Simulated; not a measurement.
Structure: Zn3HgTe4, ordered on the zincblende lattice (R3m) with 8 atoms a cell, at its r2SCAN minimum. It is trigonal, R3m (No. 160); conventional cell a = 4.399 Å, c = 43.287 Å, 30.22 Å³ an atom. Zn is surrounded by 4 Te at 2.64–2.68 Å; Zn is surrounded by 4 Te at 2.65–2.68 Å; Zn is surrounded by 4 Te at 2.65–2.67 Å; Hg is surrounded by 4 Te at 2.79–2.81 Å; Te is surrounded by 4 Zn at 2.65–2.68 Å; Te is surrounded by 3 Zn at 2.67 Å and 1 Hg at 2.81 Å; Te is surrounded by 1 Zn at 2.64 Å and 3 Hg at 2.79 Å.

```cif
data_structure
_symmetry_space_group_name_H-M 'R3m:H'
_symmetry_Int_Tables_number 160
_cell_length_a 4.3986
_cell_length_b 4.3986
_cell_length_c 43.2871
_cell_angle_alpha 90.000
_cell_angle_beta 90.000
_cell_angle_gamma 120.000
_cell_volume 725.29
loop_
_atom_site_label
_atom_site_type_symbol
_atom_site_symmetry_multiplicity
_atom_site_Wyckoff_symbol
_atom_site_fract_x
_atom_site_fract_y
_atom_site_fract_z
_atom_site_occupancy
Zn1 Zn 3 a 0.00000 0.00000 0.00285 1
Zn2 Zn 3 a 0.66667 0.33333 0.08344 1
Zn3 Zn 3 a 0.33333 0.66667 0.16432 1
Hg1 Hg 3 a 0.00000 0.00000 0.24848 1
Te1 Te 3 a 0.66667 0.33333 0.02228 1
Te2 Te 3 a 0.33333 0.66667 0.10306 1
Te3 Te 3 a 0.00000 0.00000 0.18366 1
Te4 Te 3 a 0.66667 0.33333 0.27525 1
```

The questions ask for values computed with a PAW code on this geometry. Note: simulated data, non-magnetic, for a generated structure that need not be the stable one.

Given (6×6×6 mesh): The PBE gap is direct at Γ: 0.35 eV.

(1) How does the gap change from PBE to r2SCAN (6×6×6)?

(2) How does the gap change from PBE to HSE06 (4×4×4)?

(3) Going by these computed values, what does each step up buy?

Answers

(1) The r2SCAN gap is direct at Γ: 0.79 eV. The gap differs by +0.44 eV from PBE's.

(2) With HSE06 the gap is 1.23 eV and direct, at Γ. The gap differs by +0.88 eV from PBE's.

(3) r2SCAN covers 51 % of the step from PBE to HSE06, while HSE06 needs about 13 times r2SCAN's cost (on a coarser mesh). All these functionals give a gap of the same kind, direct.

Spin-orbit coupling is left out; in compounds of Pb, Bi, Tl or Hg it can lower a gap by up to about 1 eV, split its edges or invert the bands.

Wall times with 8 atoms in the input: r2SCAN single point, 67 s; PBE band structure, 71 s; PBE relaxation, 2.4 min; r2SCAN relaxation, 4.6 min; HSE06 single point, 15 min. They ran on 4 threads of Arm Neoverse N1. Launch command: `dft run input.yaml --threads 4 --pin off --max-ram 5529MiB --backend cpu --events-out ev --progress --plain --runs-dir out`. The times give a sense of scale, and aren't a controlled comparison. The hosts were shared with other jobs. The program was a development build.
